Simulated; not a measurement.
A plane-wave DFT run (scalar-relativistic PAW potentials unless the input names others): input and command.

```yaml
crystal:
  lattice:
    - [3.945518917, 0.0, 0.0]
    - [0.0, 3.945518917, 0.0]
    - [0.0, 0.0, 30.0]
  atoms:
    - { symbol: Zn, position: [0.0, 0.0, 0.5] }
    - { symbol: Zn, position: [0.5, 0.5, 0.5] }
    - { symbol: S, position: [0.0, 0.5, 0.545340391] }
    - { symbol: S, position: [0.5, 0.0, 0.454659609] }
  periodic: [true, true, false]
basis:
  ecutwfc: 420
kpoints:
  mp_grid: { grid: [6, 6, 1], kspacing: 0.3 }
hamiltonian:
  xc: pbe
  dispersion: d3bj
scf:
  occupations: { method: gaussian, width: 0.02 }
  max_iter: 50
output:
  forces: true
  eigenvalues: true
  stress: true
magnetization:
  noncollinear: true
  spin_orbit: true
```

```bash
dft run input.yaml --threads 2 --pin off --max-ram 5120MiB --backend cpu --events-out ev --progress --plain --runs-dir out
```

What is wrong with this input?

The program refuses it, because of a mesh typed together with a spacing (kpoints.mp_grid.kspacing: not typed → 0.3). Without that key it is accepted.

Abridged log:
```
Error: invalid value for `kpoints.mp_grid.kspacing`: mutually exclusive with `grid` — set one or the other
```